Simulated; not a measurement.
Method: DFT PBE, scalar-relativistic, plane waves, PAW. All cells share a 420 eV cutoff and Γ-centred k meshes spaced at most about 0.3 Å⁻¹ (about 0.25 or finer for metals, 2π included). No spin polarisation.

All energies are static (0 K, no zero-point motion).

Compare these two cells of ZrNb3N, each relaxed at this level.

A. Space group P-6m2 (No. 187), hexagonal, a = 3.360 Å, c = 9.892 Å. Zr is surrounded by 6 Nb at 2.95 Å and 6 Zr at 3.36 Å; Nb on a site of symmetry 3m is surrounded by 1 Nb at 2.72 Å, 3 Zr at 2.95 Å, 3 N at 3.34 Å and 6 Nb at 3.36 Å; Nb on a site of symmetry -6m2 has 3 N at 1.94 Å, 2 Nb at 2.72 Å and 6 Nb at 3.36 Å; N has 3 Nb at 1.94 Å and 6 Nb at 3.34 Å.

B. Space group Cmmm (No. 65), orthorhombic, a = 4.746 Å, b = 10.348 Å, c = 4.068 Å. Around Zr lie 2 N at 2.03 Å, 4 Nb at 2.85 Å and 4 Nb at 3.13 Å; around Nb on a site of symmetry 2/m lie 2 Nb at 2.37 Å, 2 Zr at 2.85 Å, 4 N at 3.50 Å and 4 Nb at 3.50 Å; Nb on a site of symmetry mmm has 2 N at 2.37 Å, 4 Zr at 3.13 Å and 8 Nb at 3.50 Å; N is surrounded by 2 Zr at 2.03 Å and 2 Nb at 2.37 Å.

Problem. Which would you expect to be lower, and how large is the difference?

Solution. A is lower, by 0.34 eV/atom. A has space group P-6m2 (No. 187), 19.3 Å³/atom and no gap on its mesh; B has space group Cmmm (No. 65), 20.0 Å³/atom and no gap. Counting Nb or Zr atoms around N (for each partner element, those within 1.25 times its shortest distance or 1.15 times the sum of covalent radii, where it is the nearest in units of that sum or under 1.3; a plus sign parts groups by distance over the sum of covalent radii), A has N 3 and B has N 2+2. The denser one is the lower, and pressure would at first widen the difference. Even the lower one lies +0.45 eV/atom against the reference forms of the elements (uncorrected), so neither is stable at this level. Both come from invented guesses. Shaken at random and relaxed again, A falls into a cell with space group Pmmm (No. 47), 0.81 eV/atom lower, so it is a saddle point or a shallow minimum. The lowest form computed isn't among them: it has the antiperovskite type, space group Pm-3m (No. 221), 16.5 Å³/atom and lies 0.93 eV/atom below the best shown.

Cells without such a test can be saddle points. Some candidate types were left out of the draw beforehand, so a known form may be missing.
